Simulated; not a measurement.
Theory: DFT PBE, scalar-relativistic, plane waves, PAW. All cells share a 420 eV cutoff and Γ-centred k meshes spaced at most about 0.3 Å⁻¹ (about 0.25 or finer for metals, 2π included). No spin polarisation.

Energies over the elements count from the elements' standard structures at the same level, with no fitted energy shifts. The references include grey tin.

Temperature and zero-point effects are left out. The comparison covers the computed candidates alone. Spin–orbit coupling, which can matter for Te, is left out. The reference form of Te is held partly by dispersion forces, which this level lacks.

A search for Sn3Te gave 8 distinct relaxed structures, 2 of them from databases. Coordination counts Sn atoms around Te (those within 1.25 times the shortest such distance or 1.15 times the sum of covalent radii, 1.27 where that leaves under three; a plus sign parts nearer from farther groups; the shortest distance is added where it exceeds 1.18 times the sum of covalent radii). Cells relaxed within their symmetry can be saddle points.

Q: Which structure of Sn3Te came out lowest?

A: The one with space group Im-3m (No. 229), reached from: random cell. It has a = 6.257 Å, 30.6 Å³/atom, no gap on the mesh. Sn is surrounded by 2 Te at 3.13 Å and 4 Sn at 3.13 Å; Te is surrounded by 6 Sn at 3.13 Å. Its energy over the elements is −0.08 eV/atom. A negative formation energy is needed for stability but isn't enough: competing phases decide. It is an invented cell; the lowest one relaxed from a database has the TiAl3 (D0_22) type, space group I4/mmm (No. 139) and lies 133 meV/atom higher.

```
Sn Te
1.0
    -3.12843    3.12843    3.12843
     3.12843   -3.12843    3.12843
     3.12843    3.12843   -3.12843
Sn Te
3 1
Direct
  0.00000 0.50000 0.50000
  0.50000 0.00000 0.50000
  0.50000 0.50000 0.00000
  0.00000 0.00000 0.00000
```

Q: How much higher is the Pm-3n structure with 29.4 Å³/atom and coordination Te 12 from 3.5 Å (reached from: Ta3Sn type (Pm-3n))?

A: 199 meV/atom. It has the A15 type. It has no gap on its mesh.

Q: How much higher is the P4/mmm structure with 28.2 Å³/atom and coordination Te 8+2 from 3.3 Å (reached from: Dy3Mg type (P4/mmm))?

A: 118 meV/atom. It has no gap on its mesh.

Some candidate types were left out of the draw beforehand, so a known form may be missing.
